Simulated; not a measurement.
## Relaxation: BeTe

The command:

```bash
dft run input.yaml --threads 2 --pin off --max-ram 3584MiB --backend cpu --events-out ev --progress --plain --runs-dir out
```

Input:

```yaml
crystal:
  lattice:
    - [0.0, 2.798014, 2.798014]
    - [2.798014, 0.0, 2.798014]
    - [2.798014, 2.798014, 0.0]
  atoms:
    - { symbol: Be, position: [0.0, 0.0, 0.0] }
    - { symbol: Te, position: [0.5, 0.5, 0.5] }
  symmetry: { tolerance: 0.0003 }
kpoints:
  mp_grid: { grid: [10, 10, 10], shift: [0, 0, 0] }
magnetization:
  spin_polarized: false
scf:
  occupations: { method: fermi_dirac }
  lower_state_search: "off"
hamiltonian:
  pseudopotentials: { kind: paw }
  xc: r2scan
basis:
  ecutwfc: 500
  fft_grid_basis: typed
relax:
  max_steps: 80
  cell: { p_target: 0.0 }
  f_tol: 0.03
output:
  forces: true
  stress: true
  eigenvalues: true
  bader: true
  populations: true
  elf: true
  write_potential: true
  volumetric_format: npy
  dos:
    e_range: [-12, 8]
    de: 0.05
    projected: { site_lists: { Be: [Be], Te: [Te] } }
  write_density: true
checkpoint:
  read: saved_state
```

Origin of the cell: a known structure type with other elements, at an estimated volume, so it need not be a known compound.

The smearing width isn't typed, so it takes its default of 0.1 eV.

The saved state is a converged single point of the same cell.

Excerpt of the output:

```
Pseudopotentials: kind: paw
Pseudopotential: Be, paw, valence charge 2, recommended cutoff 500 eV (meta_gga), Be.paw
Pseudopotential: Te, paw, valence charge 16, recommended cutoff 500 eV (meta_gga), Te.paw
Functional definition: r2SCAN
  exchange = r2scan_x(k0 = k0, k1 = k1, a1 = a1)
  correlation = r2scan_c
Crystal: 2 atoms, lattice volume = 43.811 Å³
Basis set: ecut = 500 eV, 1139 PW (Γ), exchange–correlation on 120×120×120 points (64 copies of the dense FFT grid, shifted against one another)
Bands: 13, of which v1, the nominal top of the filled ones, is band 9 counted from 1 (8 counted from 0)
Symmetry: 48 space group operations
Space group: Fm-3m (ITA 225), of the structure as read, at distance tolerance 1.1e-3 Å
[… 8 lines left out …]
Initial density: read from a saved state, or passed on in memory by an earlier SCF of this step, an earlier step, the calling program or the single point that the run made first
Functional: x = r2scan, c = r2scan; τ floored in thin density (d = 2e-4 eV/Å³)
SCF iter   1: F=-7087.807299 eV  HF=-7087.806466 eV  Δρ=5.52e-4  dr2=2.51e-4  dr2_τ=1.32e-4
SCF iter   2: F=-7087.807401 eV  HF=-7087.807434 eV  Δρ=3.31e-4  dr2=9.01e-5  dr2_τ=3.47e-6
SCF iter   3: F=-7087.807427 eV  HF=-7087.807425 eV  Δρ=5.23e-5  dr2=1.25e-6  dr2_τ=1.42e-7
SCF iter   4: F=-7087.807428 eV  HF=-7087.807428 eV  Δρ=1.81e-5  dr2=8.20e-8  dr2_τ=9.03e-9
relax step   1: F+E_penalty+E_count = -7087.807428 eV  Δ(F+E_penalty+E_count) = +0.000e0 eV  max|allowed force component| = 0.0 eV/Å  Δτ_max = 0.0000 Å  P = -6.506 GPa  Ω = 43.811 Å³  (4 SCF […]
relax step   2: F+E_penalty+E_count = -7087.916697 eV  Δ(F+E_penalty+E_count) = -1.093e-1 eV  max|allowed force component| = 0.0 eV/Å  Δτ_max = 0.0000 Å  P = +1.901 GPa  Ω = 37.711 Å³  energy […]
relax step   3: F+E_penalty+E_count = -7087.922223 eV  Δ(F+E_penalty+E_count) = -5.527e-3 eV  max|allowed force component| = 0.0 eV/Å  Δτ_max = 0.0000 Å  P = -0.365 GPa  Ω = 38.936 Å³  energy […]
relax step   4: F+E_penalty+E_count = -7087.922482 eV  Δ(F+E_penalty+E_count) = -2.587e-4 eV  max|allowed force component| = 0.0 eV/Å  Δτ_max = 0.0000 Å  P = -0.014 GPa  Ω = 38.734 Å³  energy […]
relax step   5: F+E_penalty+E_count = -7087.922134 eV  Δ(F+E_penalty+E_count) = +3.477e-4 eV  max|allowed force component| = 0.0 eV/Å  Δτ_max = 0.0000 Å  P = -0.020 GPa  Ω = 38.734 Å³  stress off target by 2.01e-2 GPa […]
SCF 5 converged in 6 iterations: F = -7087.922134 eV  dr2 = 5.21e-13
basis re-selected at this cell: Δ(F+E_penalty+E_count) = +3.477e-4 eV, ΔP = -0.006 GPa vs the last step (what re-selecting the basis moved, of the pressure what is left beyond the Pulay corre […]
SCF converged after 6 iterations
Free energy (F): -7087.922134 eV
Harris-Foulkes:  -7087.922134 eV  (|F-HF|=9.09e-12)
Internal energy: -7087.906536 eV  (E = F + TS)
E sigma→0 (E₀):  -7087.914335 eV
Entropy (-TS):   -0.015598 eV (-7.799 meV/atom)
Fermi energy:    9.843673 eV
--- Per-component energies (eV) ---
  E_band       = -243.531567
  E_kinetic    = 198.515215
  E_local      = -1199.089921  (includes V_loc(G=0)·N_el)
  E_nonlocal   = -306.140674
  E_hartree    = 790.968415
  E_xc         = -133.272100
  E_vxc        = -132.945764  (∫ρ·V_xc dr)
  E_paw        = -4747.684759  (= ΣΔE_a)
  E_vpaw       = -393.466729  (= ΣTr[D̂ρ^β])
  E_aug_tail   = -0.000039  (compensation charges beyond the density's cutoff)
  E_vtau       = 7.659543  (kinetic-family band-sum trace: ∫τ·v_τ [+ j·A + Jᵃ·Aᵃ] dr)
  E_ewald      = -1691.475502
  E_core_change = 0.272828  (= ΣΔE_core)
  E_smearing   = -0.015598  (= −TS)
  Σ components = -7087.922134   (vs F -7087.922134, Δ=0.00e0)
--- Forces (eV/Å), atoms counted from 1 ---
  atom   1  Be     0.000000     0.000000    -0.000000
  atom   2  Te     0.000000    -0.000000    -0.000000
  max |Σ_I F_I| component: 0.0 eV/Å
--- Stress (GPa, compression-positive) ---
       -0.020090      -0.000000      -0.000000
       -0.000000      -0.020090      -0.000000
       -0.000000      -0.000000      -0.020090
  P = ⅓ Tr σ = -0.0201 GPa (-0.201 kbar)
--- Relaxed structure (4 steps of the walk, 4 accepted, 1 SCFs on fresh bases) ---
  F+E_penalty+E_count = -7087.922134 eV   max|allowed force component| = 0.0 eV/Å   (the final SCF, on the basis selected at the relaxed cell)
  cell:  # Å, volume = 38.7335 Å³
    - [0.0, 2.685462, 2.685462]
    - [2.685462, 0.0, 2.685462]
    - [2.685462, 2.685462, 0.0]
  atoms:
    - { symbol: Be, position: [0.0, 0.0, 0.0] }
    - { symbol: Te, position: [0.5, 0.5, 0.5] }
--- Löwdin populations: 2 sites ---
  site symbol       q [e]
     0     Be      0.7358
     1     Te     16.8950
  spilling = 0.020508 (of n_electrons = 18.000000)
--- Bader charges: 2 sites ---
  site symbol  charge [e]  shift [e]
     0     Be      1.4207     0.0010
     1     Te     -1.4207     0.0010
  estimated error of the sums over rays = 2.9e-4 e
```

Before:

Space group Fm-3m (No. 225); the run's cell has a = 3.957 Å, b = 3.957 Å, c = 3.957 Å, α = 60.00°, β = 60.00°, γ = 60.00°. Shortest distances: Be–Te 2.80 Å.

After:

Space group Fm-3m (No. 225); the run's cell has a = 3.798 Å, b = 3.798 Å, c = 3.798 Å, α = 60.00°, β = 60.00°, γ = 60.00°. Shortest distances: Be–Te 2.69 Å.

```
Free energy lowered by  : 57.4 meV/atom
Volume change           : -11.59 %
Final pressure          : -0.02 GPa
Relaxation steps listed : 5
Gap on the mesh         : none (metal)
```

Caveats: no spin-orbit coupling, though heavy elements are present; the relaxation held the start's symmetry, so the end may be a saddle point.

It ran for 16 s on 2 threads of Arm Neoverse V1 (shared host), peak memory 0.46 GiB, from a saved density.
